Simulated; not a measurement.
The calculation used DFT PBE, scalar-relativistic, plane waves, PAW. All cells share a 420 eV cutoff and Γ-centred k meshes spaced at most about 0.3 Å⁻¹ (about 0.25 or finer for metals, 2π included). No spin polarisation.

Each guess is relaxed in cell and atoms at zero pressure, on a coarse mesh first where it starts far from rest and then on a converged one. The steps can't lower the symmetry of the start, but it can rise. Energies are static (0 K, no zero-point motion).

Two unrelaxed guesses for Pt2C:

Guess 1.

```xyz
3
Lattice="4.2507 0.0000 0.0000 -2.1254 3.6812 0.0000 0.0000 0.0000 2.7305" Properties=species:S:1:pos:R:3 pbc="T T T"
Pt    0.0000    2.4542    1.3652
Pt    2.1254    1.2271    1.3652
C     0.0000    0.0000    0.0000
```

Guess 2.

```xyz
9
Lattice="-4.2022 4.2022 4.2022 4.2022 -4.2022 4.2022 4.2022 4.2022 -4.2022" Properties=species:S:1:pos:R:3 pbc="T T T"
Pt    2.1011    0.0000    4.2022
Pt    2.1011    4.2022    0.0000
Pt    4.2022    0.0000    2.1011
Pt    0.0000    4.2022    2.1011
Pt    4.2022    2.1011    0.0000
Pt    0.0000    2.1011    4.2022
C     0.0000    4.2022    0.0000
C     0.0000    0.0000    4.2022
C     4.2022    0.0000    0.0000
```

Question: Where do they end, and which end is lower?

Answer: Guess 2 ends lower, by 1.05 eV/atom. Guess 1: P6/mmm at 14.2 Å³/atom → P6/mmm at 14.7 Å³/atom; Guess 2: Im-3m at 33.0 Å³/atom → Im-3m at 27.1 Å³/atom. Counting C atoms around Pt (those within 1.25 times the shortest such distance or 1.15 times the sum of covalent radii; the shortest distance is added where it is long for a bond), the end of guess 1 has Pt 6 from 2.8 Å and the end of guess 2 has Pt 2. End of guess 1. Conventional cell: a = 4.332 Å, c = 2.707 Å. Pt is surrounded by 3 Pt at 2.50 Å, 2 Pt at 2.71 Å and 6 C at 2.84 Å; C has 2 C at 2.71 Å and 12 Pt at 2.84 Å. End of guess 2. Conventional cell: a = 7.875 Å. Pt has 2 C at 1.97 Å and 4 Pt at 2.78 Å; around C lie 4 Pt at 1.97 Å.

Ends held by symmetry can be saddle points. Neither end is the lowest form computed: that has space group P-4m2 (No. 115) and lies 0.54 eV/atom below the better end. Even the lowest of the cells shown lies +1.02 eV/atom against the elements. Spin–orbit coupling, which can matter for Pt, is left out. Some candidate types were left out of the draw beforehand, so a known form may be missing.
